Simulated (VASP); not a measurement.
# BN: layer in an electric field

BN, sheet, 4 atoms in the cell. PBEsol; PAW potentials N, B (PBE set).

Vacuum (Å): 10; k-point spacing in the plane (1/Å): 0.25; In-plane mesh in multiples of three: yes; Starting cell: layer relaxed first with the same functional; Layers: 2; Field step (eV/Å): 0.1.

## Input

INCAR.step1:
```
SYSTEM = BN
PREC = Accurate
ENCUT = 525
EDIFF = 1E-7
ISMEAR = 0
SIGMA = 0.02
LREAL = .FALSE.
LASPH = .TRUE.
ALGO = Normal
NELM = 150
LWAVE = .FALSE.
LCHARG = .FALSE.
GGA = PS
KPAR = 4
LDIPOL = .TRUE.
IDIPOL = 3
DIPOL = 0.5 0.5 0.5
AMIN = 0.01
EFIELD = -0.4
```

INCAR.step2, as INCAR.step1 but for:
```
- EFIELD = -0.4
+ EFIELD = -0.2
```

INCAR.step3 changes the same tag again: EFIELD = -0.1.

INCAR.step4, as INCAR.step3 but for:
```
- EFIELD = -0.1
```

INCAR.step5 to INCAR.step7 change the same tag again: EFIELD = 0.1, 0.2, 0.4.

KPOINTS:
```
Automatic mesh
0
Gamma
  12 12 1
  0 0 0
```

POSCAR:
```
BN
1.0
    2.5050055623      0.0000000000      0.0000000000
   -1.2525027812      2.1693984537      0.0000000000
    0.0000000000      0.0000000000     13.2999999990
N B
2 2
Direct
    0.0000000000      0.0000000000      0.3759398497
    0.3333333333      0.6666666667      0.6240601503
    0.3333333334      0.6666666666      0.3759398497
    0.6666666667      1.3333333333      0.6240601503
```

Commands (each step's output is kept before the next begins):
```
cat potpaw_PBE.64/N/POTCAR potpaw_PBE.64/B/POTCAR > POTCAR
cp INCAR.step1 INCAR
mpirun -np 4 vasp_std > vasp.out
rm WAVECAR CHG
cp INCAR.step2 INCAR
mpirun -np 4 vasp_std > vasp.out
rm WAVECAR CHG
cp INCAR.step3 INCAR
mpirun -np 4 vasp_std > vasp.out
rm WAVECAR CHG
cp INCAR.step4 INCAR
mpirun -np 4 vasp_std > vasp.out
rm WAVECAR CHG
cp INCAR.step5 INCAR
mpirun -np 4 vasp_std > vasp.out
rm WAVECAR CHG
cp INCAR.step6 INCAR
mpirun -np 4 vasp_std > vasp.out
rm WAVECAR CHG
cp INCAR.step7 INCAR
mpirun -np 4 vasp_std > vasp.out
```

## Result

- Polarisability along the normal (Å³ per cell): 1.80
- 4 pi alpha over area (Å): 4.16

Field series:

| EFIELD (eV/Å) | dipole along z (e Å, as printed) | gap on the mesh (eV) |
|---|---|---|
| -0.400 | -0.0537 | 4.246 |
| -0.200 | -0.0286 | 4.413 |
| -0.100 | -0.0161 | 4.464 |
| 0.000 | -0.0036 | 4.396 |
| 0.100 | 0.0089 | 4.315 |
| 0.200 | 0.0214 | 4.225 |
| 0.400 | 0.0464 | 3.984 |

Limits: In strong fields electrons can gather in the vacuum; the last points may hold such a state; the ions are held, so this is the electronic part of the response; the two layers are stacked at a typed spacing and shift, which needn't be a natural stacking, and only the single layer was relaxed.

VASP 6.6.1 took 39 s on 4 cores (Intel Xeon 6975P-C (Granite Rapids)), a shared host.
